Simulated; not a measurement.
The calculation used DFT PBE, scalar-relativistic, plane waves, PAW. All cells share a 420 eV cutoff and Γ-centred k meshes spaced at most about 0.3 Å⁻¹ (about 0.25 or finer for metals, 2π included). No spin polarisation in the final relaxations.

All energies are static (0 K, no zero-point motion).

Two relaxed structures of Sn₂As:

A. Space group P4/mmm (No. 123), tetragonal, a = 5.706 Å, c = 2.927 Å. Around Sn lie 2 As at 2.85 Å and 2 Sn at 2.93 Å; As has 4 Sn at 2.85 Å and 2 As at 2.93 Å.

B. Space group P6/mmm (No. 191), hexagonal, a = 5.275 Å, c = 3.111 Å. Sn is surrounded by 5 Sn at 3.05–3.11 Å and 6 As at 3.42 Å; As has 2 As at 3.11 Å and 12 Sn at 3.42 Å.

Question: Which would you expect to be lower, and how large is the difference?

Answer: B is lower, by 30 meV/atom. A has space group P4/mmm (No. 123), 31.8 Å³/atom and no gap on its mesh; B has space group P6/mmm (No. 191), 25.0 Å³/atom and no gap. Counting As atoms around Sn (those within 1.25 times the shortest such distance or 1.15 times the sum of covalent radii, 1.27 where that leaves under three; the shortest distance is added where it exceeds 1.18 times the sum of covalent radii), A has Sn 2 and B has Sn 6 from 3.4 Å. The denser one is the lower, and pressure would at first widen the difference. Even the lower one lies +0.27 eV/atom against the reference forms of the elements (uncorrected), so neither is stable at this level. Both come from invented guesses. A third cell relaxed alike, in P-3m1, lies 280 meV/atom below the lower of the two.

In P4/mmm, P6/mmm an odd number of electrons in the primitive cell allows no gap without spin; a larger cell or a magnetic state could open one. A magnetic state wasn't ruled out in cells without spin, among them P4/mmm, P6/mmm. Cells relaxed within their symmetry can be saddle points.

Timing: 3 of the runs behind this (PBE cell relaxation; inputs of 3 atoms) took 2.4 to 3.4 min of wall time each, on one thread of Intel Xeon at 2.5 GHz (Skylake/Cascade Lake). Launch command: `dft run input.yaml --threads 1 --pin off --max-ram 2560MiB --backend cpu --events-out ev --progress --plain --runs-dir out`. The hosts were shared, and the program was a development build.
